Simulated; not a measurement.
Two states of Hf7O16

```xyz
23
Lattice="0.0000 5.1158 5.1158 5.1158 0.0000 5.1158 5.1158 5.1158 0.0000" Properties=species:S:1:pos:R:3 pbc="T T T"
Hf    2.5579    2.5579    0.0000
Hf    2.5579    0.0000    2.5579
Hf    5.1158    2.5579    2.5579
Hf    0.0000    2.5579    2.5579
Hf    2.5579    5.1158    2.5579
Hf    2.5579    2.5579    5.1158
Hf    5.1158    5.1158    5.1158
O     1.2883    1.2883    1.2883
O     3.8275    3.8275    1.2883
O     3.8275    1.2883    3.8275
O     6.3948    3.8369    3.8369
O     1.2883    3.8275    3.8275
O     3.8369    6.3948    3.8369
O     3.8369    3.8369    6.3948
O     6.3948    6.3948    6.3948
O     3.8369    3.8369    3.8369
O     6.3948    6.3948    3.8369
O     6.3948    3.8369    6.3948
O     8.9433    6.4041    6.4041
O     3.8369    6.3948    6.3948
O     6.4041    8.9433    6.4041
O     6.4041    6.4041    8.9433
O     8.9433    8.9433    8.9433
```

Level: PBE, with U_eff = 7.86 eV on O p (all-electron-ortho-atomic projectors); 420 eV; 3×3×3 Γ-centred mesh; fermi-dirac occupations (width 0.1 eV); the program, fixed geometry.

State A: O8 up, O9 up, O10 up, O12 up (collinear spin). State B: O8 up, O10 up, O12 up, O22 up (collinear spin).

Q: Compare the two self-consistent states.

A: State A is lower by 30.8 meV an atom at zero smearing.

| state | free energy (meV/atom) | largest moment in a small sphere (μB) | net moment (μB/cell) | gap on mesh (eV) | pressure (GPa) | largest force (eV/Å) |
| --- | --- | --- | --- | --- | --- | --- |
| A | 0.0 | 0.82 | 4.00 | 2.45 | -0.1 | 4.85 |
| B | 30.7 | 0.84 | 4.00 | 1.34 | 0.3 | 5.89 |

Origin: a cell with a point defect, so it need not be a known compound. Caveats: the state breaks the symmetry of the cell; an odd or shifted mesh can miss the band edges, so this level's true gap may be smaller; atoms or cell far from equilibrium.

Run times: of two timed runs behind this (inputs of 23 atoms), the shorter took 60 s of wall time and the longer 1.8 min, on 4 threads (processor not recorded). The program was a development build.
